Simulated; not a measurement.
## Is this PdC2 structure a true minimum?

The cell was found from a structure generator's guess, not taken from experiment.

Level of theory: DFT PBE, scalar-relativistic, plane waves, PAW. Settings: cutoff 420 eV, Γ-centred mesh 18×18×18 on the computed 3-atom cell, Gaussian smearing of 0.10 eV; no spin polarisation.

The cell below (3 atoms, space group R-3m (No. 166)) is relaxed within its symmetry.

```
CELL_PARAMETERS angstrom
1.57342 0.90841 3.67635
-1.57342 0.90841 3.67635
0.00000 -1.81682 3.67635
ATOMIC_POSITIONS crystal
Pd 0.00000 0.00000 0.00000
C 0.44060 0.44060 0.44060
C 0.55940 0.55940 0.55940
```

For the test a repeat of it with 6 atoms (edges 3.15, 4.10, 5.45 Å) was strained at random (σ = 1.5 % a component), the atoms were moved at random (σ = 0.10 Å), and all was relaxed again on a coarse 8×8×4 mesh (in the run’s order of axes) with 0.20 eV smearing, with no symmetry imposed.

Task: What happens?

Result: It returns, within 1 meV/atom of the unmoved cell on that mesh and with the same symmetry when read at 0.1 Å (C2/m at 0.01 Å, so small strains and shifts remain). So it is stable against the distortions that fit this cell and that this random move excites. Modes that don't fit the cell aren't tested.

Wall times, where recorded: PBE single point (6 atoms), 13 s; PBE cell relaxation (2 runs, 3 to 6 atoms), 4.3 to 5.5 min each. They ran on one thread of Intel Xeon at 2.5 GHz (Skylake/Cascade Lake). Each time covers all that its run computed. The hosts were shared with other jobs. The program was a development build.
